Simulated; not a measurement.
**BeSe: from the start to rest**

The start is BeSe, a structure type of another compound, with these elements put in. Where does it settle when we relax cell and atoms at 5 GPa, and what is it like there?

Computed, not measured: unnamed code, DFT, r2SCAN, no spin polarisation, plane waves, PAW.

## (1) The system as given

It takes space group F-43m (No. 216, cubic). The conventional cell has a = 5.124 Å, b = 5.124 Å, c = 5.124 Å, α = 90.00°, β = 90.00°, γ = 90.00°. Be (site symmetry -43m) is surrounded by 4 Se at 2.22 Å. Se (site symmetry -43m) has 4 Be at 2.22 Å as nearest neighbours.

Coordinates:

```cif
data_structure
_symmetry_space_group_name_H-M 'P 1'
_symmetry_Int_Tables_number 1
_cell_length_a 3.6231
_cell_length_b 3.6231
_cell_length_c 3.6231
_cell_angle_alpha 60.000
_cell_angle_beta 60.000
_cell_angle_gamma 60.000
_cell_volume 33.63
loop_
_atom_site_label
_atom_site_type_symbol
_atom_site_fract_x
_atom_site_fract_y
_atom_site_fract_z
_atom_site_occupancy
Be1 Be 0.00000 0.00000 0.00000 1
Se1 Se 0.25000 0.25000 0.25000 1
```

The first density is read from a saved solution for the starting cell.

## (2) The walk to rest

File input.yaml:

```yaml
crystal:
  lattice:
    - [0.0, 2.561926, 2.561926]
    - [2.561926, 0.0, 2.561926]
    - [2.561926, 2.561926, 0.0]
  atoms:
    - { symbol: Be, position: [0.0, 0.0, 0.0] }
    - { symbol: Se, position: [0.25, 0.25, 0.25] }
  symmetry: { tolerance: 0.0003 }
kpoints:
  mp_grid: { grid: [9, 9, 9], shift: [0, 0, 0] }
magnetization:
  spin_polarized: false
scf:
  occupations: { method: fermi_dirac }
  lower_state_search: "off"
hamiltonian:
  pseudopotentials: { kind: paw }
  xc: r2scan
basis:
  ecutwfc: 500
  fft_grid_basis: typed
relax:
  max_steps: 60
  cell: { p_target: 5.0 }
  f_tol: 0.03
output:
  forces: true
  stress: true
  eigenvalues: true
  bader: true
  populations: true
  elf: true
  write_potential: true
  volumetric_format: npy
  dos:
    e_range: [-12, 8]
    de: 0.05
    projected: { site_lists: { Be: [Be], Se: [Se] } }
checkpoint:
  read: saved_state
```

Launch:

```bash
> dft run input.yaml --threads 2 --pin off --max-ram 3584MiB --backend cpu --events-out ev --progress --plain --runs-dir out
```

Standard output:

```text
Warning: RAYON_NUM_THREADS=2 ignored (pool sized by the plan → 2); use --threads N
Engine: dft, aarch64-unknown-linux-gnu
Pseudopotentials: kind: paw
Pseudopotential: Be, paw, valence charge 2, recommended cutoff 500 eV (meta_gga), Be.paw
Pseudopotential: Se, paw, valence charge 16, recommended cutoff 500 eV (meta_gga), Se.paw
Functional definition: r2SCAN
  parameter k0 = 0.174
  parameter k1 = 0.065
  parameter a1 = 4.9479
  exchange = r2scan_x(k0 = k0, k1 = k1, a1 = a1)
  correlation = r2scan_c
Crystal: 2 atoms, lattice volume = 33.630 Å³
Basis set: ecut = 500 eV, 869 PW (Γ), exchange–correlation on 108×108×108 points (64 copies of the dense FFT grid, shifted against one another)
Bands: 13, of which v1, the nominal top of the filled ones, is band 9 counted from 1 (8 counted from 0)
Symmetry: 24 space group operations
Space group: F-43m (ITA 216), of the structure as read, at distance tolerance 9.7e-4 Å
k-points: 35 of 729 (time reversal used)
Non-local potential: Be, projectors of the file, l = 0: 2, l = 1: 2, l = 2: 1
Non-local potential: Se, projectors of the file, l = 0: 2, l = 1: 2, l = 2: 3, l = 3: 1
PAW form: soft (Blöchl's): semilocal exchange-correlation on the pseudo side does not see the compensation charge
PAW frozen core: Be, regenerated for the run's functional (the file was generated under x = pbe(κ = 0.804, μ = 0.2195149727645171), c = pbe(β = 0.06672455060314922))
PAW frozen core: Se, regenerated for the run's functional (the file was generated under x = pbe(κ = 0.804, μ = 0.2195149727645171), c = pbe(β = 0.06672455060314922))
PAW one-centre angular grid: Be, 302 points (default); XC on 255 of its mesh's 2635 points in the sphere
PAW one-centre angular grid: Se, 590 points (default); XC on 160 Gauss nodes
Initial density: read from a saved state, or passed on in memory by an earlier SCF of this step, an earlier step, the calling program or the single point that the run made first
Initial wavefunctions: pseudopotential atomic-orbital guess
Functional: x = r2scan, c = r2scan; τ floored in thin density (d = 2e-4 eV/Å³)
iter 1 solved again at ethr=5.64e-7 eV; its pass at ethr=3.10e-3 eV (dr2=1.02e-4 eV) is discarded
SCF iter   1: F=-5573.336219 eV  HF=-5573.335607 eV  |F-HF|=6.12e-4  |Δ(HF+E_count)|=         —  Δρ=6.99e-4  dr2=1.89e-4  dr2_τ=1.61e-4  ethr=5.64e-7  ⟨swp⟩=2.2  Hψ=4020  notcnv=0
eigensolver tolerance schedule calibrated: the retry pair's looser diagonalisation under-reported the residual by θ = 0.46 (0.12/decade); ethr = c·dr2/N_el runs at the constant in force after the calibration composes with the one it found (an armed cap, an earlier calibration), c = 6.6e-2
preconditioner: auto → none  [insulator: Δε(μ)=3.154 eV  Ē_g=13.033 eV  σ=0.100 eV  W_gap=1.00  n_scr=14 (ndim 8)  ℏωp=18.1 eV  f_vac=0.012  D(μ)=0.00/eV (n_scr^D=0)  ε∞_Penn≈2.9]
SCF iter   2: F=-5573.336292 eV  HF=-5573.336274 eV  |F-HF|=1.80e-5  |Δ(HF+E_count)|=   6.67e-4  Δρ=2.71e-4  dr2=1.42e-5  dr2_τ=3.21e-6  ethr=5.64e-7  ⟨swp⟩=2.0  Hψ=735  notcnv=0
SCF iter   3: F=-5573.336294 eV  HF=-5573.336293 eV  |F-HF|=1.62e-6  |Δ(HF+E_count)|=   1.88e-5  Δρ=1.00e-4  dr2=1.92e-6  dr2_τ=3.05e-7  ethr=5.16e-8  ⟨swp⟩=2.0  Hψ=770  notcnv=0
SCF iter   4: F=-5573.336295 eV  HF=-5573.336295 eV  |F-HF|=1.16e-7  |Δ(HF+E_count)|=   2.00e-6  Δρ=2.24e-5  dr2=7.07e-8  dr2_τ=8.10e-9  ethr=3.64e-10  ⟨swp⟩=5.9  Hψ=2663  notcnv=0
SCF 1 converged in 4 iterations: F = -5573.336295 eV  dr2 = 7.07e-8
relax step   1: F+E_penalty+E_count = -5573.33629481 eV  Δ(F+E_penalty+E_count) = +0.000e0 eV  max|allowed force component| = 1.735e-16 eV/Å  Δτ_max = 0.0000 Å  P = +1.854 GPa  Ω = 33.630 Å³  (4 SCF iters, dr2 threshold 1.00e-7 eV, accepted)
Crystal: 2 atoms, lattice volume = 32.593 Å³
Initial density: handed on by an earlier stage of this run
Initial wavefunctions: those handed on with the density
iter 1 solved again at ethr=1.27e-5 eV; its pass at ethr=3.10e-3 eV (dr2=2.29e-3 eV) is discarded
SCF iter   1: F=-5573.314731 eV  HF=-5573.312408 eV  |F-HF|=2.32e-3  |Δ(HF+E_count)|=         —  Δρ=2.10e-3  dr2=2.29e-3  dr2_τ=9.28e-4  ethr=1.27e-5  ⟨swp⟩=1.2  Hψ=3379  notcnv=0
preconditioner: auto → none  [insulator: Δε(μ)=3.072 eV  Ē_g=13.241 eV  σ=0.100 eV  W_gap=1.00  n_scr=8 (ndim 8)  ℏωp=18.4 eV  f_vac=0.005  D(μ)=0.00/eV (n_scr^D=0)  ε∞_Penn≈2.9]
SCF iter   2: F=-5573.315195 eV  HF=-5573.315242 eV  |F-HF|=4.65e-5  |Δ(HF+E_count)|=   2.83e-3  Δρ=8.46e-4  dr2=3.54e-4  dr2_τ=2.93e-6  ethr=1.27e-5  ⟨swp⟩=2.0  Hψ=772  notcnv=0
SCF iter   3: F=-5573.315217 eV  HF=-5573.315225 eV  |F-HF|=7.69e-6  |Δ(HF+E_count)|=   1.72e-5  Δρ=1.86e-4  dr2=1.30e-5  dr2_τ=1.72e-6  ethr=1.97e-6  ⟨swp⟩=2.0  Hψ=712  notcnv=0
SCF iter   4: F=-5573.315222 eV  HF=-5573.315221 eV  |F-HF|=5.09e-8  |Δ(HF+E_count)|=   3.19e-6  Δρ=3.98e-5  dr2=2.24e-7  dr2_τ=2.51e-8  ethr=7.25e-8  ⟨swp⟩=2.0  Hψ=767  notcnv=0
SCF iter   5: F=-5573.315222 eV  HF=-5573.315222 eV  |F-HF|=3.14e-8  |Δ(HF+E_count)|=   1.06e-7  Δρ=1.93e-5  dr2=5.83e-8  dr2_τ=2.83e-9  ethr=1.11e-9  ⟨swp⟩=8.3  Hψ=3290  notcnv=0
SCF 2 converged in 5 iterations: F = -5573.315222 eV  dr2 = 5.83e-8
  Residual-converged pass: ⟨swp⟩=1.0  Hψ=595  notcnv=0  max |occ|·‖R‖ = 7.1e-9 eV (tolerance 1.0e-8 eV)  dr2=5.83e-8  dr2_τ=2.83e-9  dr2_onsite=3.22e-9  max |Δocc| = 2.1e-18
relax step   2: F+E_penalty+E_count = -5573.31522164 eV  Δ(F+E_penalty+E_count) = +2.107e-2 eV  max|allowed force component| = 7.676e-17 eV/Å  Δτ_max = 0.0000 Å  P = +4.738 GPa  Ω = 32.593 Å³  energy of the carried Pulay correction = +3.318e-5 eV  (5 SCF iters, dr2 threshold 2.00e-7 eV, accepted)
Crystal: 2 atoms, lattice volume = 32.502 Å³
iter 1 solved again at ethr=1.11e-7 eV; its pass at ethr=3.10e-3 eV (dr2=2.00e-5 eV) is discarded
SCF iter   1: F=-5573.312449 eV  HF=-5573.312428 eV  |F-HF|=2.08e-5  |Δ(HF+E_count)|=         —  Δρ=1.92e-4  dr2=1.92e-5  dr2_τ=7.59e-6  ethr=1.11e-7  ⟨swp⟩=2.0  Hψ=2971  notcnv=0
preconditioner: auto → none  [insulator: Δε(μ)=3.085 eV  Ē_g=13.258 eV  σ=0.100 eV  W_gap=1.00  n_scr=8 (ndim 8)  ℏωp=18.4 eV  f_vac=0.009  D(μ)=0.00/eV (n_scr^D=0)  ε∞_Penn≈2.9]
SCF iter   2: F=-5573.312453 eV  HF=-5573.312453 eV  |F-HF|=2.54e-7  |Δ(HF+E_count)|=   2.48e-5  Δρ=7.82e-5  dr2=3.04e-6  dr2_τ=2.81e-8  ethr=1.07e-7  ⟨swp⟩=2.0  Hψ=589  notcnv=0
SCF iter   3: F=-5573.312453 eV  HF=-5573.312453 eV  |F-HF|=6.90e-8  |Δ(HF+E_count)|=   5.24e-9  Δρ=1.91e-5  dr2=1.26e-7  dr2_τ=1.66e-8  ethr=9.54e-10  ⟨swp⟩=5.9  Hψ=2509  notcnv=0
SCF 3 converged in 3 iterations: F = -5573.312453 eV  dr2 = 1.26e-7
relax step   3: F+E_penalty+E_count = -5573.31245314 eV  Δ(F+E_penalty+E_count) = +2.768e-3 eV  max|allowed force component| = 7.170e-17 eV/Å  Δτ_max = 0.0000 Å  P = +5.011 GPa  Ω = 32.502 Å³  energy of the carried Pulay correction = +3.614e-5 eV  (3 SCF iters, dr2 threshold 1.72e-7 eV, accepted)
Initial wavefunctions: pseudopotential atomic-orbital guess (no wavefunctions were taken with the density)
iter 1 solved again at ethr=2.41e-7 eV; its pass at ethr=3.10e-3 eV (dr2=4.34e-5 eV) is discarded
SCF iter   1: F=-5573.312415 eV  HF=-5573.312415 eV  |F-HF|=2.50e-8  |Δ(HF+E_count)|=         —  Δρ=2.27e-5  dr2=1.28e-7  dr2_τ=3.06e-8  ethr=2.41e-7  ⟨swp⟩=2.4  Hψ=4033  notcnv=0
preconditioner: auto → none  [insulator: Δε(μ)=3.087 eV  Ē_g=13.258 eV  σ=0.100 eV  W_gap=1.00  n_scr=8 (ndim 8)  ℏωp=18.4 eV  f_vac=0.009  D(μ)=0.00/eV (n_scr^D=0)  ε∞_Penn≈2.9]
SCF iter   2: F=-5573.312416 eV  HF=-5573.312416 eV  |F-HF|=2.10e-8  |Δ(HF+E_count)|=   9.17e-7  Δρ=8.17e-6  dr2=9.66e-9  dr2_τ=1.46e-9  ethr=7.13e-10  ⟨swp⟩=2.4  Hψ=765  notcnv=0
SCF iter   3: F=-5573.312416 eV  HF=-5573.312416 eV  |F-HF|=3.99e-9  |Δ(HF+E_count)|=   1.81e-8  Δρ=3.59e-6  dr2=1.73e-9  dr2_τ=2.49e-10  ethr=5.37e-11  ⟨swp⟩=2.0  Hψ=542  notcnv=0
SCF iter   4: F=-5573.312416 eV  HF=-5573.312416 eV  |F-HF|=1.27e-11  |Δ(HF+E_count)|=   4.25e-9  Δρ=2.80e-7  dr2=1.52e-11  dr2_τ=8.40e-13  ethr=1.00e-12  ⟨swp⟩=4.0  Hψ=2135  notcnv=0
SCF 4 converged in 4 iterations: F = -5573.312416 eV  dr2 = 1.52e-11
relax step   4: F+E_penalty+E_count = -5573.31241604 eV  Δ(F+E_penalty+E_count) = +3.710e-5 eV  max|allowed force component| = 7.214e-17 eV/Å  Δτ_max = 0.0000 Å  P = +5.012 GPa  Ω = 32.502 Å³  stress off target by 1.15e-2 GPa  SCF on the basis re-selected at this cell (its energy is not comparable with the rows above)  (4 SCF iters)
basis re-selected at this cell: Δ(F+E_penalty+E_count) = +3.710e-5 eV, ΔP = +0.000 GPa vs the last step (what re-selecting the basis moved, of the pressure what is left beyond the Pulay correction that the steps carried, after the strain that the cell walked since its last selection, with what the two solves' SCF thresholds leave and, on support functions, any second-order correction that the steps lacked; it is no measure of the basis error at this ecutwfc). This SCF's stress stands 1.15e-2 GPa from its target on what of the cell is left free (relax.cell.stress_tol is 5.00e-2 GPa) and its largest allowed force component is 7.21e-17 eV/Å (relax.f_tol is 3.00e-2 eV/Å): within both
SCF converged after 4 iterations
Free energy (F): -5573.312416 eV
Harris-Foulkes:  -5573.312416 eV  (|F-HF|=1.27e-11)
Internal energy: -5573.312416 eV  (E = F + TS)
E sigma→0 (E₀):  -5573.312416 eV
Entropy (-TS):   -0.000000 eV (-0.000 meV/atom)
Fermi energy:    8.902503 eV
--- Per-component energies (eV) ---
  E_band       = -387.297735
  E_kinetic    = 141.010684
  E_local      = -2479.881035  (includes V_loc(G=0)·N_el)
  E_nonlocal   = -591.944567
  E_hartree    = 1229.935312
  E_xc         = -118.291856
  E_vxc        = -129.358763  (∫ρ·V_xc dr)
  E_paw        = -1985.216668  (= ΣΔE_a)
  E_vpaw       = 206.974903  (= ΣTr[D̂ρ^β])
  E_aug_tail   = -0.000211  (compensation charges beyond the density's cutoff)
  E_vtau       = 6.030753  (kinetic-family band-sum trace: ∫τ·v_τ [+ j·A + Jᵃ·Aᵃ] dr)
  E_ewald      = -1767.147278
  E_core_change = -1.776797  (= ΣΔE_core)
  E_smearing   = -0.000000  (= −TS)
  E_closure    = -0.000000  (closes the sum)
  Σ components = -5573.312416   (vs F -5573.312416, Δ=0.00e0)
--- Forces (eV/Å), atoms counted from 1 ---
  atom   1  Be     0.00000000    -0.00000000    -0.00000000
  atom   2  Se    -0.00000000    -0.00000000    -0.00000000
  max |Σ_I F_I| component: 1.52e-16 eV/Å
--- Stress (GPa, compression-positive) ---
        5.011526       0.000000      -0.000000
        0.000000       5.011526       0.000000
        0.000000       0.000000       5.011526
  P = ⅓ Tr σ = 5.0115 GPa (50.115 kbar)
--- Band table (eV; the first three rows and the last of 35) ---
  k-point 0: bands = ["-40.1264", "-40.1264", "-40.1264", "-40.1169", "-40.1169", "-7.3010", "7.3524", "7.3524", "7.3524", "12.8456", "12.9311", "12.9311", "12.9311"]
  k-point 1: bands = ["-40.1263", "-40.1263", "-40.1263", "-40.1169", "-40.1169", "-7.1638", "6.2210", "7.1674", "7.1674", "12.7596", "13.2444", "13.2444", "14.1759"]
  k-point 2: bands = ["-40.1261", "-40.1259", "-40.1259", "-40.1169", "-40.1169", "-6.7796", "4.2123", "6.7743", "6.7743", "12.6516", "13.8053", "13.8053", "16.2988"]
  k-point 34: bands = ["-40.1256", "-40.1251", "-40.1240", "-40.1172", "-40.1163", "-5.2326", "2.4669", "3.2585", "4.0924", "13.7481", "14.8254", "15.5451", "17.3550"]
--- Relaxed structure (3 steps of the walk, 3 accepted, 1 SCFs on fresh bases) ---
  F+E_penalty+E_count = -5573.31241604 eV   max|allowed force component| = 7.214e-17 eV/Å   (the final SCF, on the basis selected at the relaxed cell)
  cell:  # Å, volume = 32.5018 Å³
    - [2.5646042439007685e-33, 2.5329449343046297, 2.5329449343046297]
    - [2.5329449343046297, 5.011975123450931e-33, 2.5329449343046297]
    - [2.5329449343046297, 2.5329449343046297, 6.725891083422178e-33]
  atoms:
    - { symbol: Be, position: [-8.95836381324619e-34, 5.575485170481895e-34, 1.0963032638587994e-33] }
    - { symbol: Se, position: [0.25, 0.25, 0.25] }
--- Löwdin populations: 2 sites ---
  site symbol       q [e]
     0     Be      0.5903
     1     Se     17.1000
  spilling = 0.017204 (of n_electrons = 18.000000)
--- Bader charges: 2 sites ---
  site symbol  charge [e]  shift [e]
     0     Be      1.6358     0.0001
     1     Se     -1.6358     0.0001
  estimated error of the sums over rays = 2.1e-4 e
```

Run time: 20 s. Hardware: 2 threads of Arm Neoverse V1, shared host; peak memory 0.42 GiB.

Step by step:

```csv
step,energy from step 1 (eV/cell),largest force component (eV/Å),pressure (GPa),volume (Å³)
1,0.0000,0.0000,1.85,33.63
2,0.0211,0.0000,4.74,32.59
3,0.0238,0.0000,5.01,32.50
4,0.0239,0.0000,5.01,32.50
```

Step 1 is the start. Step 4 repeats the geometry before on a plane-wave basis chosen anew for that cell, so the energy can jump there without any move; the table keeps such jumps.

| input's cell | before | after | change |
| --- | --- | --- | --- |
| a (Å) | 3.623 | 3.582 | -1.1 % |
| b (Å) | 3.623 | 3.582 | -1.1 % |
| c (Å) | 3.623 | 3.582 | -1.1 % |
| volume (Å³/atom) | 16.82 | 16.25 | -3.4 % |

At a target of 5 GPa the walk lowers the enthalpy E + PV, so the energy alone may rise.

## (3) Total and projected density of states

States per cell by energy window, from dos.tsv and pdos.tsv (tetrahedra; eV from the Fermi level):

```csv
from,to,total,Be s,Se p
-6.0,-5.5,0.32,0.02,0.28
-5.5,-5.0,0.46,0.03,0.40
-5.0,-4.5,0.55,0.03,0.49
-4.5,-4.0,0.75,0.02,0.68
-4.0,-3.5,0.73,0.01,0.67
-3.5,-3.0,0.71,0.01,0.65
-3.0,-2.5,0.58,0.00,0.53
-2.5,-2.0,0.28,0.00,0.26
-2.0,-1.5,0.08,0.00,0.08
-1.5,-1.0,0.00,0.00,0.00
-1.0,-0.5,0.00,0.00,0.00
-0.5,0.0,0.00,0.00,0.00
0.0,0.5,0.00,0.00,0.00
0.5,1.0,0.00,0.00,0.00
1.0,1.5,0.00,0.00,0.00
1.5,2.0,0.03,0.00,0.00
```

On the mesh the valence top lies at -1.55 eV and the conduction bottom at 1.54 eV on this scale.

## (4) How the electrons are shared

By element, from the tables in the log (a charge is positive for electrons lost): Löwdin charges also hold the electrons that the projection spills.

```csv
element,atoms,Bader charge (e),Bader volume (Å³),Löwdin charge (e)
Be,1,+1.64,2.2,+1.41
Se,1,-1.64,30.3,-1.10
```

The Löwdin projection spills 1.7 % of the electrons and depends on the orbitals chosen; where it disagrees with Bader's partition, neither is an observable.

## (5) Maps of the fields

Maps in the plane spanned by b and c at height 0.250 along a (axes of the input's cell), one cell: b runs left to right (11 points from zero), c bottom to top (11 points), 60° apart. Near the nuclei they are pseudo-fields.

Valence density. Ten steps from '0' (0.05 e/Å³) to '9' (37.60 e/Å³), finer at the low end (step k begins (100^(k/10) - 1)/99 of the way up):
```
00111111000
00000000000
10000000000
11100000001
22210000001
24421000001
25863100001
25996210001
13798421001
12355421000
01122221100
```

ELF. Ten even steps from '0' (0.03) to '9' (0.86):
```
15888888620
22345554322
87411111136
99851000148
99986200158
88898620158
86358861158
96105985148
99513898438
99966899725
79998899821
```

Atoms within 0.2 Å of the plane, in fractions of b and c: Se at (0.25, 0.25).

## (6) What came out

| quantity | value |
| --- | --- |
| moves | 2 |
| largest move | 0.00 Å |
| space group (0.01 Å), before / after | F-43m / F-43m |
| cell | a = 3.582 Å, b = 3.582 Å, c = 3.582 Å, α = 60.00°, β = 60.00°, γ = 60.00° |
| volume | 16.25 Å³/atom (-3.4 %) |
| pressure at the end | 5.01 GPa |
| gap (mesh) | 3.09 eV, indirect |
| least direct gap | 5.49 eV |
| Bader charges | Be +1.64, Se -1.64 e |

What this shows: The volume shrank by 3.4 %, and the atoms end where they began within the cell. The run held to 24 symmetry operations, so a lower structure without them is not ruled out. The levels show a gap of 3.09 eV, with the least direct gap at 5.49 eV. A semilocal functional usually gives too small a gap. By Bader's partition Be gives up most (+1.64 e) and Se takes most (-1.64 e).
